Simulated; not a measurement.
input.yaml

```yaml
crystal:
  lattice:
    - [3.2301304156, 0.0, 0.0]
    - [-1.6150652078, 2.7973749975, 0.0]
    - [0.0, 0.0, 5.2445069043]
  atoms:
    - { symbol: Mg, position: [0.3333333333, 0.6666666667, 0.25] }
    - { symbol: Mg, position: [0.6666666667, 0.3333333333, 0.75] }
hamiltonian:
  xc: rpbe
  pseudopotentials:
    kind: paw_fr
    paw:
      Mg: "pseudopotentials/Mg.paw"
basis:
  ecutwfc: 420
  fft_grid_basis: typed
kpoints:
  mp_grid: { grid: [11, 11, 6], shift: [0, 0, 0] }
magnetization:
  noncollinear: true
  spin_orbit: true
scf:
  occupations: { method: fermi_dirac, width: 0.1 }
```

Output

```
Engine: dft, x86_64-unknown-linux-gnu
Pseudopotentials: kind: paw_fr
Pseudopotential: Mg, paw_fr, valence charge 10, recommended cutoff 420 eV (normal) 
Functional definition: RPBE
  parameter kappa = 0.804
  parameter beta = 0.06672455060314922
  exchange = rpbe_x(kappa = kappa, mu = beta*pi^2/3)
  correlation = pbe_c(beta = beta)
non-collinear run that drives no moment, with spin-orbit: no starting moment large enough to seed its density (crystal.atoms[].spin), no starting occupations that ask for one, no magnetisation constraint and no magnetic field, so the semilocal B_xc is pinned to zero
Crystal: 2 atoms, lattice volume = 47.389 Å³
Basis set: ecut = 420 eV, 941 PW (Γ)
Bands: 28, of which v1, the nominal top of the filled ones, is band 20 counted from 1 (19 counted from 0)
Symmetry: 24 space group operations + 24 with time reversal
Magnetic group: BNS 194.264 (UNI 1494), of the structure as read, at distance tolerance 3.6e-5 Å
k-points: 64 of 726
Projection manifold: j_resolved (fully-relativistic pseudo-atomic orbitals)
Non-local potential: Mg, projectors of the file, l = 0: 3, l = 1: 4, l = 2: 2
PAW form: soft (Blöchl's): semilocal exchange-correlation on the pseudo side does not see the compensation charge
PAW frozen core: Mg, regenerated for the run's functional, and the local potential with it (the file was generated under x = pbe(κ = 0.804, μ = 0.2195149727645171), c = pbe(β = 0.06672455060314922))
PAW one-centre angular grid: Mg, 110 points (default); XC on 96 Gauss nodes
Initial density: superposition of atomic densities (chi_scale 0.1, normalization cell)
Initial wavefunctions: pseudopotential atomic-orbital guess
Functional: x = rpbe, c = pbe(β = 0.06672455060314922)
SCF iter   1: F=—  HF=-3853.345226 eV  |F-HF|=—  |Δ(HF+E_count)|=         —  Δρ=1.39e-2  dr2=1.20e-1  dr2_m=0.00e0 (ungated)  ethr=3.10e-3  |M|=0.00e0 ∫|m|=0.00e0 μB  |m|>n=0.0e0 m-floor=0.0e0 τ_xc=0.0e0  β_m=0.30  ⟨swp⟩=8.3  Hψ=4962  notcnv=0  defer=18
SCF iter   2: F=—  HF=-3853.352108 eV  |F-HF|=—  |Δ(HF+E_count)|=   6.88e-3  Δρ=1.15e-2  dr2=8.41e-2  dr2_m=0.00e0 (ungated)  ethr=5.99e-4  |M|=0.00e0 ∫|m|=0.00e0 μB  |m|>n=0.0e0 m-floor=0.0e0 τ_xc=0.0e0  β_m=0.49  ⟨swp⟩=1.0  Hψ=1154  notcnv=0  defer=24
SCF iter   3: F=—  HF=-3853.350298 eV  |F-HF|=—  |Δ(HF+E_count)|=   1.81e-3  Δρ=3.29e-3  dr2=6.38e-3  dr2_m=0.00e0 (ungated)  ethr=4.21e-4  |M|=0.00e0 ∫|m|=0.00e0 μB  |m|>n=0.0e0 m-floor=0.0e0 τ_xc=0.0e0  β_m=0.70  ⟨swp⟩=2.0  Hψ=1027  notcnv=0  defer=24
SCF iter   4: F=—  HF=-3853.349722 eV  |F-HF|=—  |Δ(HF+E_count)|=   5.76e-4  Δρ=1.45e-4  dr2=3.56e-6  dr2_m=0.00e0 (ungated)  ethr=3.19e-5  |M|=0.00e0 ∫|m|=0.00e0 μB  |m|>n=0.0e0 m-floor=0.0e0 τ_xc=0.0e0  β_m=0.79  ⟨swp⟩=1.3  Hψ=930  notcnv=0  defer=24
SCF iter   5: F=—  HF=-3853.349759 eV  |F-HF|=—  |Δ(HF+E_count)|=   3.72e-5  Δρ=1.33e-5  dr2=5.85e-8  dr2_m=0.00e0 (ungated)  ethr=5.00e-10  |M|=0.00e0 ∫|m|=0.00e0 μB  |m|>n=0.0e0 m-floor=0.0e0 τ_xc=0.0e0  β_m=0.80  ⟨swp⟩=1.8  Hψ=2762  notcnv=0
SCF iter   6: F=-3853.349759 eV  HF=-3853.349759 eV  |F-HF|=2.63e-9  |Δ(HF+E_count)|=   3.70e-8  Δρ=2.82e-6  dr2=1.48e-9  dr2_m=0.00e0 (ungated)  ethr=2.93e-10  |M|=0.00e0 ∫|m|=0.00e0 μB  |m|>n=0.0e0 m-floor=0.0e0 τ_xc=0.0e0  ⟨swp⟩=1.0  Hψ=2708  notcnv=0
SCF 1 converged in 6 iterations: F = -3853.349759 eV  dr2 = 1.48e-9
SCF converged after 6 iterations
Magnetization: |M| = 0.0000 μB,  M = (+0.0000, +0.0000, +0.0000) μB
Absolute magnetization: 0.0000 μB (∫|m|)
  site 0: m = (+0.0000, +0.0000, +0.0000) μB, |m| = 0.0000 μB  (R = 1.33 Å)
  site 1: m = (+0.0000, +0.0000, +0.0000) μB, |m| = 0.0000 μB  (R = 1.33 Å)
Free energy (F): -3853.349759 eV
Harris-Foulkes:  -3853.349759 eV  (|F-HF|=2.63e-9)
Internal energy: -3853.330664 eV  (E = F + TS)
E sigma→0 (E₀):  -3853.340212 eV
Entropy (-TS):   -0.019095 eV (-9.548 meV/atom)
Fermi energy:    5.506240 eV
--- Per-component energies (eV) ---
  E_band       = -718.916149
  E_kinetic    = 148.903430
  E_local      = -3265.695141  (includes V_loc(G=0)·N_el)
  E_nonlocal   = 191.102353
  E_hartree    = 1167.263075
  E_xc         = -56.696427
  E_vxc        = -72.828583  (∫ρ·V_xc dr)
  E_paw        = -590.198927  (= ΣΔE_a)
  E_vpaw       = -54.924362  (= ΣTr[D̂ρ^β])
  E_aug_tail   = -0.000010  (compensation charges beyond the density's cutoff)
  E_ewald      = -1447.957862
  E_core_change = -0.051154  (= ΣΔE_core)
  E_smearing   = -0.019095  (= −TS)
  E_closure    = -0.000001  (closes the sum)
  Σ components = -3853.349759   (vs F -3853.349759, Δ=0.00e0)
```

Run time: the run behind this (2 atoms in its input) needed 9.4 s (wall time) on one thread (processor not recorded). The program was a development build.
